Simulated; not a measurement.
The elements of this relaxed trial crystal are hidden behind letters.

```
lattice vectors (Å)
   3.0982    0.0000    0.0000
  -1.5491    2.6831    0.0000
   0.0000    0.0000    6.8860
fractional positions
X 0.0000 0.0000 0.0632
X 0.3333 0.6667 0.6495
X 0.6667 0.3333 0.3687
Z 0.3333 0.6667 0.9286
```

Level of theory: DFT PBE, scalar-relativistic, plane waves, PAW. Plane waves to 420 eV, a 12×12×6 mesh through Γ for the 4-atom cell and 0.10 eV Gaussian smearing; no spin polarisation.

```
Space group                                : P3m1 (No. 156)
Conventional cell                          : a = 3.098 Å, c = 6.886 Å
Volume per atom                            : 14.31 Å³
Density                                    : 6.15 g/cm³
Energy over the elements                   : −0.55 eV/atom
Gap on the 12×12×6 mesh of the 4-atom cell : 0 eV (a metal)
```

Energies are uncorrected and count from the elements' standard states at the same level.

Task: X is a d-block element of period 4 and Z is a p-block element of period 2. Which elements are they?

Result: X = Zn, Z = O, so the formula is Zn3O. Density times volume gives a mean mass of 6.15 × 14.31/1.6605 = 53.0 u per atom, and this set has 53.0 u. Among the elements that the hints allow, noble gases aside, only these give it. Zn on its first site is surrounded by 3 O at 2.01 Å and 3 Zn at 2.76 Å; Zn on its second site is surrounded by 1 O at 1.92 Å and 3 Zn at 2.63 Å; O has 4 Zn at 1.92–2.01 Å; 1 more site not described.

A structure relaxed within its symmetry needn't be a true minimum.

Wall times with 4 atoms in the input, where recorded: PBE single point (2 runs), 25 to 27 s each; PBE cell relaxation (2 runs), 71 s to 3.5 min each. They ran on one thread of Intel Xeon at 2.5 GHz (Skylake/Cascade Lake). Launch command: `dft run input.yaml --threads 1 --pin off --max-ram 2560MiB --backend cpu --events-out ev --progress --plain --runs-dir out`. This isn't a like-for-like benchmark. The hosts were shared with other jobs. The program was a development build.
